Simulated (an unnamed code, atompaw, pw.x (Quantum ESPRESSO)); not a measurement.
N (Z = 7): does the PAW (atompaw) potential hold in the solid?

nitrogen, PAW, made with atompaw 4.2.0.5 (LDA (PW92), scalar-relativistic). Core [He], reference 2s2 2p3. Waves: 2s (bound): rc 1.10 bohr; 2s channel at 0.75 Ry: rc 1.10 bohr; 2p (bound): rc 2.20 bohr; 2p channel at 3.95 Ry: rc 2.20 bohr. Local part: troulliermartins scheme with l = 2 at 0.5 Ry, radius 1.85 bohr. Core correction: smooth core density matched at 2.05 bohr. Augmentation charge: besselshape compensation charge, radius 1.95 bohr; PAW radius 2.20 bohr; waves and projectors: custom rrkj gramschmidtortho.

Atomic tests: cutoffs needed: 15 Ry and 21 Ry (the cutoffs (Ry, on a coarse ladder) from which the occupation-weighted sum of valence levels, in a spherical-Bessel basis at the reference potential, stays within 10 and 1 mRy of its value at 400 Ry); ghost test: no extra level below or beside the all-electron valence levels (s, p, d, f tested) (spherical-Bessel basis up to 400 Ry, 20 bohr box); lowest eigenvalue of the overlap operator: 0.53 (s channel).

Crystal test: fcc N in pw.x 7.5, no spin, 18³ k-points, Fermi–Dirac smearing 0.01 Ry, cutoffs 40/400 Ry. The reference is all-electron LAPW (unnamed code) with the same functional, mesh and smearing; V0 and B0 come from Birch–Murnaghan fits to the pressures at five volumes. Errors are pseudo minus all-electron; Δ is the rms difference of the E(V) curves that follow from these fits, minima aligned, over ±6 % about the mean V0. Mesh and smearing are coarse, so the numbers serve the comparison and aren't converged zero-temperature values; the lattice is a test structure that the element need not adopt. Spin polarisation is left out.

All-electron: a0 = 3.046 Å (V0 = 7.06 Å³/atom), B0 = 220.9 GPa.

Q: How far does the potential miss the all-electron equation of state?

A: mean pressure error (GPa): +0.47; a0 (Å): 3.048; a0 error (%): +0.07; B0 error (%): -0.0; Δ (meV/atom): 0.7. The largest radius (2.20 bohr) exceeds half the bond length (2.04 bohr), so the spheres overlap, which is one possible source of error among others.

| V (Å³/atom) | P all-electron (GPa) | P pseudo (GPa) |
| --- | --- | --- |
| 6.716 | 12.35 | 12.91 |
| 6.892 | 5.69 | 6.21 |
| 7.069 | -0.19 | 0.30 |
| 7.246 | -5.36 | -4.94 |
| 7.422 | -9.91 | -9.53 |

Q: At the middle volume, how do free energy and pressure move when the wave cutoff is lowered (ecutrho held at 400 Ry)?

A:

```
cutoff (Ry)  shift of F (meV/atom)  shift of P (GPa)
         18                  +22.4             -0.96
         24                   +4.7             -0.15
         32                   +1.1             +0.12
```

The run at the middle volume (195 k-points, 6 iterations) took about 2.9 s on one core of a shared host (AMD EPYC 9R45 96-Core Processor, 96 threads, 376 GiB, load 19).
